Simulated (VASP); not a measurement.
Here is a VASP 6.6.1 calculation.

The input INCAR:

```
PREC     = Accurate       # precision mode
ENCUT    = 520            # plane-wave cutoff, eV
EDIFF    = 1E-6           # SCF threshold, eV
ISMEAR   = 0              # smearing method
SIGMA    = 0.1            # smearing width, eV
LREAL    = False          # projectors in reciprocal space
LASPH    = True           # aspherical terms in the spheres
NELM     = 100            # most SCF steps
ALGO     = Fast           # electronic algorithm
ISIF     = 2              # what is computed and relaxed
LWAVE    = False          # write WAVECAR
LCHARG   = False          # write CHGCAR
GGA      = PE             # functional
NBANDS   = 21             # bands
```

KPOINTS

```
regular mesh
0
Gamma
  4 4 4
```

The input POSCAR:

```
Li2O
1.0
    0.0000000000      4.0825592200      4.0825592200
    4.0825592200      0.0000000000      4.0825592200
    4.0825592200      4.0825592200      0.0000000000
Li O
4 2
Direct
    0.1250000000      0.6250000000      0.6250000000
    0.6250000000      0.1250000000      0.6250000000
    0.6250000000      0.6250000000      0.1250000000
    0.6250000000      0.6250000000      0.6250000000
    0.5000000000      0.5000000000      0.5000000000
    0.7500000000      0.7500000000      0.7500000000
```

Potentials or basis: VASP PAW PBE potentials, release 64 (Li_sv, O).

Launch:

```sh
$ cat potpaw_PBE.64/Li_sv/POTCAR potpaw_PBE.64/O/POTCAR > POTCAR
$ mpirun -np 1 vasp_std > vasp.out
```

**Question.** Estimate the band gap on the k mesh.

**Answer.** 2.71 eV, direct.

 Expect the measured gap to be larger: semilocal functionals such as PBE lack the derivative discontinuity.

The PBE single point behind this (6 atoms in its input) took 58 s of wall time on one MPI rank of Intel Xeon Platinum 8488C (Sapphire Rapids). The host was shared, so the time is rough.
